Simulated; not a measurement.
# Dy2BiP3: competing structures

All numbers below come from DFT PBE, scalar-relativistic, plane waves, PAW, and for the lanthanide a 4f-in-core norm-conserving potential. All cells share a 630 eV cutoff and Γ-centred k meshes spaced at most about 0.3 Å⁻¹ (about 0.25 or finer for metals, 2π included). No spin polarisation.

Energies over the elements count from the elements' standard structures at the same level, with no fitted energy shifts. The references include black phosphorus.

All energies are static (0 K, no zero-point motion). The comparison covers the computed candidates alone. These runs have no spin–orbit coupling, which can matter for Bi. The reference form of P is held partly by dispersion forces, which this level lacks.

Invented guesses were relaxed alike, and ends that match in structure were merged. ΔE counts from the first row. Coordination counts P atoms around Bi and Dy (those within 1.25 times the shortest such distance or 1.15 times the sum of covalent radii, 1.27 where that leaves under three; a plus sign parts nearer from farther groups; the shortest distance is added where it exceeds 1.18 times the sum of covalent radii). The ends were matched against large subsets of the Crystallography Open Database and the Materials Project, so a missing match doesn't prove that a structure is unreported.

```csv
#,reached from,type and space group,atoms,Å³/atom,coordination,ΔE (meV/atom),gap on mesh (eV),in databases
1,YCo3B2 type (P6/mmm),P6/mmm (No. 191),6,23.3,"Dy 6, Bi 12 from 3.7 Å",0,0.00,no match
2,Sr2Al3Ge type (P-6m2),P-6m2 (No. 187),6,22.7,"Dy 6+3, Bi 3",207,0.00,no match
3,random cell,P6/mmm (No. 191),6,35.4,"Dy 3, Bi 12 from 4.8 Å",1053,0.00,no match
4,random cell,P6/mmm (No. 191),6,38.4,"Dy 1, Bi 6",1344,0.00,no match
```

The lowest: Space group P6/mmm (No. 191), hexagonal, a = 6.202 Å, c = 4.204 Å. Dy is surrounded by 6 P at 2.76 Å, 3 Bi at 3.58 Å and 3 Dy at 3.58 Å; Bi has 6 Dy at 3.58 Å and 12 P at 3.75 Å; around P lie 4 Dy at 2.76 Å, 4 P at 3.10 Å and 4 Bi at 3.75 Å. Its energy over the elements is −0.61 eV/atom. A negative formation energy is needed for stability but isn't enough: competing phases decide. An observed structure of this formula, if there is one, may be missing.

```yaml
crystal:
  lattice:
    - [6.20154, 0.00000, 0.00000]
    - [-3.10077, 5.37069, 0.00000]
    - [0.00000, 0.00000, 4.20380]
  atoms:
    - { symbol: Dy, position: [0.33333, 0.66667, 0.00000] }
    - { symbol: Dy, position: [0.66667, 0.33333, 0.00000] }
    - { symbol: Bi, position: [0.00000, 0.00000, 0.00000] }
    - { symbol: P, position: [0.50000, 0.00000, 0.50000] }
    - { symbol: P, position: [0.50000, 0.50000, 0.50000] }
    - { symbol: P, position: [0.00000, 0.50000, 0.50000] }
```

The second: Space group P-6m2 (No. 187), hexagonal, a = 4.525 Å, c = 7.692 Å. Around Dy lie 6 P at 3.08 Å, 1 Dy at 3.25 Å, 3 Bi at 3.43 Å and 3 P at 3.43 Å; Bi is surrounded by 3 P at 2.61 Å and 6 Dy at 3.43 Å; P on its first site has 3 P at 2.61 Å and 6 Dy at 3.08 Å; P on its second site has 3 Bi at 2.61 Å and 6 Dy at 3.43 Å; 1 more site not described. Counting P atoms around Bi and Dy, the first has Dy 6, Bi 12 from 3.7 Å and the second has Dy 6+3, Bi 3. Cells relaxed within their symmetry can be saddle points.

```
Dy Bi P
1.0
     4.52523    0.00000    0.00000
    -2.26262    3.91896    0.00000
     0.00000    0.00000    7.69207
Dy Bi P
2 1 3
Direct
  0.33333 0.66667 0.28857
  0.33333 0.66667 0.71143
  0.66667 0.33333 0.00000
  0.66667 0.33333 0.50000
  0.00000 0.00000 0.00000
  0.00000 0.00000 0.50000
```

Some structure types and database cells were kept out of the candidates from the start, so a known form may be missing.

The lanthanide is trivalent by construction, without f bands, f moments or other valences. The reference runs of the other elements, and any phases without the lanthanide, used 420 eV, which shifts energies against them by under 10 meV/atom. The lanthanide's reference is the lowest of its hcp, dhcp and fcc cells.
